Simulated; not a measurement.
The calculation used DFT PBE, scalar-relativistic, plane waves, PAW. All cells share a 420 eV cutoff and Γ-centred k meshes spaced at most about 0.3 Å⁻¹ (about 0.25 or finer for metals, 2π included). No spin polarisation in the final relaxations.

All energies are static (0 K, no zero-point motion).

Two forms of LiZr₃N₂ were relaxed alike.

A.

```yaml
crystal:
  lattice:
    - [3.56510, 2.05831, 3.17693]
    - [-3.56510, 2.05831, 3.17693]
    - [0.00000, -4.11662, 3.17693]
  atoms:
    - { symbol: Li, position: [0.00000, 0.00000, 0.00000] }
    - { symbol: Zr, position: [0.00000, 0.00000, 0.50000] }
    - { symbol: Zr, position: [0.50000, 0.00000, 0.00000] }
    - { symbol: Zr, position: [0.00000, 0.50000, 0.00000] }
    - { symbol: N, position: [0.79911, 0.79911, 0.79911] }
    - { symbol: N, position: [0.20089, 0.20089, 0.20089] }
```

B.

```yaml
crystal:
  lattice:
    - [5.27457, 0.00000, 0.00000]
    - [-2.63729, 4.56791, 0.00000]
    - [0.00000, 0.00000, 4.90624]
  atoms:
    - { symbol: Li, position: [0.00000, 0.00000, 0.00000] }
    - { symbol: Zr, position: [0.50000, 0.00000, 0.50000] }
    - { symbol: Zr, position: [0.00000, 0.50000, 0.50000] }
    - { symbol: Zr, position: [0.50000, 0.50000, 0.50000] }
    - { symbol: N, position: [0.00000, 0.00000, 0.63572] }
    - { symbol: N, position: [0.00000, 0.00000, 0.36428] }
```

**Question.** Which would you expect to be lower, and how large is the difference?

**Answer.** A is lower, by 0.59 eV/atom. A has space group R-3m (No. 166), 23.3 Å³/atom and no gap on its mesh; B has space group P6/mmm (No. 191), 19.7 Å³/atom and no gap. Counting N atoms around Li and Zr (those within 1.25 times the shortest such distance or 1.15 times the sum of covalent radii, 1.27 where that leaves under three), A has Li 2, Zr 2 and B has Li 2, Zr 4. B holds N–N pairs (shortest 1.33 Å); in A the shortest N–N distance is 3.83 Å. The lower one is the more open, so pressure narrows the difference. Both come from invented guesses. A third cell relaxed alike, in P6/mmm, lies 0.79 eV/atom below the lower of the two.

Cells relaxed within their symmetry can be saddle points.

Time and hardware: 3 of the runs behind this (PBE cell relaxation; inputs of 6 atoms) took 73 s to 3.6 min of wall time each, on one thread of Intel Xeon at 2.5 GHz (Skylake/Cascade Lake). Launch command: `dft run input.yaml --threads 1 --pin off --max-ram 2560MiB --backend cpu --events-out ev --progress --plain --runs-dir out`. The hosts were shared, and the program was a development build.
